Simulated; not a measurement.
Theory: DFT PBE, scalar-relativistic, plane waves, PAW. Several structures of AlCl₅ were relaxed, and the powder pattern of one of them was computed from 10° to 70° in 2θ (λ = 1.5406 Å; lines under 1 % are left out).

Cu Kα1 powder pattern (kinematic, no thermal factors).
2θ (°) (relative intensity): 11.27 (31), 15.96 (8), 16.91 (100), 20.37 (15), 22.65 (10), 23.34 (6), 25.37 (26), 28.40 (11), 30.64 (30), 32.25 (4), 34.20 (15), 34.27 (7), 36.12 (3), 36.18 (9), 36.63 (6), 37.96 (2), 38.45 (9), 40.19 (12), 41.42 (3), 41.47 (1), 43.06 (10), 45.08 (2), 46.26 (9), 47.72 (2), 49.20 (4), 49.24 (4), 49.59 (15), 50.64 (6), 51.03 (1), 52.35 (4), 52.44 (6), 55.17 (2), 57.74 (1), 58.77 (9), 58.81 (2), 59.04 (3), 61.32 (4), 61.66 (3), 63.81 (1), 63.85 (3), 64.07 (2), 65.29 (3), 66.58 (5), 67.49 (2), 69.82 (2)

Question: Which structure gives it?
A.

Space group R-3m:H (No. 166). a = 6.792 Å, b = 6.792 Å, c = 9.792 Å, α = 90.00°, β = 90.00°, γ = 120.00°
```
atom  site  symmetry       x       y       z
  Al    3b       -3m  0.3333  0.6667  0.1667
  Cl    9e      .2/m  0.1667  0.3333  0.3333
  Cl    6c        3m  0.3333  0.6667  0.7672
```

B.

Space group P4/mmm (No. 123). a = 7.845 Å, b = 7.845 Å, c = 5.239 Å, α = 90.00°, β = 90.00°, γ = 90.00°
| atom | site | symmetry | x | y | z |
| --- | --- | --- | --- | --- | --- |
| Al | 1b | 4/mmm | 0.0000 | 0.0000 | 0.5000 |
| Cl | 4m | m2m. | 0.2770 | 0.0000 | 0.5000 |
| Cl | 1d | 4/mmm | 0.5000 | 0.5000 | 0.5000 |

C.

Space group P-62m (No. 189). a = 9.349 Å, b = 9.349 Å, c = 2.920 Å, α = 90.00°, β = 90.00°, γ = 120.00°
```tsv
atom	site	symmetry	x	y	z
Al	1a	-62m	0.0000	0.0000	0.0000
Cl	3g	m2m	0.8063	0.0000	0.5000
Cl	2c	-6..	0.3333	0.6667	0.0000
```

Answer: B. Its strongest line, at 2θ = 16.91°, has d = λ/(2 sin θ) = 5.239 Å and is the (0 0 1) reflection of the conventional P4/mmm cell with a = 7.845 Å, c = 5.239 Å. The others have their strongest lines at 31.7° (A); 19.0° (C).

The cells needn't be stable.
